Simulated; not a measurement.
Input and command of a calculation (plane waves; scalar-relativistic PAW potentials unless the input names others):

```yaml
crystal:
  lattice:
    - [2.9760494699, 0.0, 0.0]
    - [-1.4880247349, 2.5773344438, 0.0]
    - [0.0, 0.0, 32.0]
  atoms:
    - { symbol: Ge, position: [0.0, 0.0, 0.506418244] }
    - { symbol: O, position: [0.3333333333, 0.6666666667, 0.5397130191] }
    - { symbol: S, position: [0.3333333333, 0.6666666667, 0.4538687369] }
  periodic: [true, true, false]
basis:
  ecutwfc: 420
kpoints:
  mp_grid: { grid: [15, 15, 1] }
hamiltonian:
  xc: pbe
  dispersion: d3bj
scf:
  occupations: { method: gaussian, width: 0.1 }
  convergence: { dr2_threshold: 0.0001 }
output:
  forces: true
  eigenvalues: true
  stress: true
```

```bash
dft run input.yaml --threads 1 --pin off --max-ram 3072MiB --backend cpu --events-out ev --progress --plain --runs-dir out
```

Abridged log:
```
Warning: scf.convergence.dr2_threshold = 1e-4 eV is looser than this run's default, which is 1e-7 eV or tighter. The error in the forces grows as the threshold's square root, so leave the key out unless less accurate forces are enough
Warning: output.stress: scf.convergence.dr2_threshold = 1e-4 eV is looser than the 3e-10 eV advised for a printed stress (1e-10 eV for each atom of the cell: 3). ...
Basis set: ecut = 420 eV, 4691 PW (Γ), exchange–correlation on 40×40×432 points (8 copies of the dense FFT grid, shifted against one another)
Bands: 17, of which v1, the nominal top of the filled ones, is band 13 counted from 1 (12 counted from 0)
Symmetry: 6 space group operations
k-points: 27 of 225 (time reversal used)
SCF iter   1: F=—  HF=-5763.084818 eV  |F-HF|=—  |Δ(HF+E_count)|=         —  Δρ=8.16e-3  dr2=1.02e0  ethr=1.77e-3  ⟨swp⟩=12.9  Hψ=4234  notcnv=0
SCF iter   2: F=—  HF=-5763.098734 eV  |F-HF|=—  |Δ(HF+E_count)|=   1.39e-2  Δρ=9.12e-3  dr2=1.12e0  ethr=1.77e-3  ⟨swp⟩=4.4  Hψ=1013  notcnv=0
SCF iter   3: F=—  HF=-5763.009472 eV  |F-HF|=—  |Δ(HF+E_count)|=   8.93e-2  Δρ=2.30e-3  dr2=5.69e-2  ethr=1.77e-3  ⟨swp⟩=3.2  Hψ=810  notcnv=0  defer=1
SCF iter   4: F=—  HF=-5763.006184 eV  |F-HF|=—  |Δ(HF+E_count)|=   3.29e-3  Δρ=3.39e-4  dr2=4.52e-4  ethr=2.19e-4  ⟨swp⟩=2.8  Hψ=808  notcnv=0  defer=1
SCF iter   5: F=-5763.006163 eV  HF=-5763.006160 eV  |F-HF|=3.11e-6  |Δ(HF+E_count)|=   2.41e-5  Δρ=1.21e-4  dr2=1.91e-5  ethr=1.74e-6  ⟨swp⟩=3.7  Hψ=1089  notcnv=0  defer=1
SCF iter   6: F=-5763.006166 eV  HF=-5763.006164 eV  |F-HF|=2.02e-6  |Δ(HF+E_count)|=   4.29e-6  Δρ=3.05e-5  dr2=2.59e-6  ethr=7.36e-8  ⟨swp⟩=10.7  Hψ=3303  notcnv=0
SCF 1 converged in 6 iterations: F = -5763.006166 eV  dr2 = 2.59e-6
SCF converged after 6 iterations
Free energy (F): -5763.006166 eV
Harris-Foulkes:  -5763.006164 eV  (|F-HF|=2.02e-6)
Internal energy: -5763.000340 eV  (E = F + TS)
E sigma→0 (E₀):  -5763.003253 eV
Entropy (-TS):   -0.005826 eV (-1.942 meV/atom)
Fermi energy:    -5.299995 eV
  E_disp       = -0.574049  (pairwise vdW)
--- Forces (eV/Å), atoms counted from 1 ---
  atom   1  Ge     0.00000000     0.00000000    -0.00684132
  atom   2  O      0.00000000     0.00000000     0.00885016
  atom   3  S      0.00000000     0.00000000    -0.00251133
--- 2D stress c σ (N/m, compression-positive) ---
        5.886184       0.000000       0.000000
        0.000000       5.886184       0.000000
        0.000000       0.000000       0.000000
  P = ½ c Tr σ = 5.8862 N/m
  ° read free of the cell's end (the report's vacuum.weakly_bound_levels)
```

Apart from outputs, empty bands and the relaxation, which only the reference makes, the input differs from a reference run on usual settings in scf.convergence.dr2_threshold: not typed → 0.0001. The reference, at the same geometry, ended its own course with largest force 0.008 eV/Å, no gap on the mesh. This run converged in 6 SCF iterations with an energy at zero smearing within 0.01 meV/atom of the reference's, largest force 0.009 eV/Å, no gap on the mesh.

The SCF went on to a residual of 2.6e-06 eV, far under the typed threshold, which therefore didn't bind.

Of two timed runs behind this (inputs of 3 atoms), the shorter took 11 s of wall time and the longer 2 min, on one thread (processor not recorded). Among them: PBE+D3(BJ) relaxation, 2 min. The program was a development build.
